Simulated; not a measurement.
## ThGe3 in the TiAl3-type structure

Level of theory: DFT, PBEsol, scalar-relativistic, no spin polarisation; plane waves to 420 eV with PAW datasets, Γ-centred 10×10×10 mesh, 0.05 eV Gaussian smearing; PAW files: the program's generated set soft_2.

```
Th Ge
1.0
    -2.08933    2.08933    4.80272
     2.08933   -2.08933    4.80272
     2.08933    2.08933   -4.80272
Th Ge
1 3
Direct
  0.00000 0.00000 0.00000
  0.50000 0.50000 0.00000
  0.75000 0.25000 0.50000
  0.25000 0.75000 0.50000
```

This is a trial structure made by placing the elements on a prototype's sites, so it needn't be the stable form.

Cell and atoms are those of this level's equilibrium.

The cell has space group I4/mmm (read at 0.01 Å). In it the stress is 0.01, 0.01, -0.03, 0.00, 0.00, 0.00 GPa and the largest force component 0.000 eV/Å. Each change below starts from this cell, without further relaxation. Stress is in GPa, positive in compression, in the order xx, yy, zz, yz, xz, xy; energies are counted from the cell above and are free energies with the smearing's entropy, which match forces and stress in a metal.

What stress follows from an engineering strain of 2 % in xz, atoms carried along?

0.12, 0.00, 0.00, 0.00, -0.45, 0.00 GPa; the energy changes by 2.3 meV per cell.
```
atom  Fx (eV/Å)     Fy      Fz
 Th1      0.000  0.000   0.000
 Ge2      0.000  0.000   0.000
 Ge3      0.067  0.000  -0.003
 Ge4     -0.067  0.000   0.003
```
The change of the stress over the strain gives a clamped-atom stiffness of about 22 GPa for this component.
In a harmonic crystal the energy would rise by V(½Cε² − σ₀ε), with σ₀ the stress of the unstrained cell, = 2.3 meV, close to the run's value; the rest is anharmonic or numerical.

1 move too small to change the energy by 0.15 meV is left out.

These numbers lack spin–orbit coupling.

Time and hardware: of two timed runs behind this (PBEsol single point; inputs of 4 atoms), the shorter took 25 s of wall time and the longer 36 s, on 4 threads (processor not recorded). Launch command: `dft run input.yaml --threads 4 --pin off --max-ram 4096MiB --backend cpu --events-out ev --progress --plain --runs-dir out`. The program was a development build.
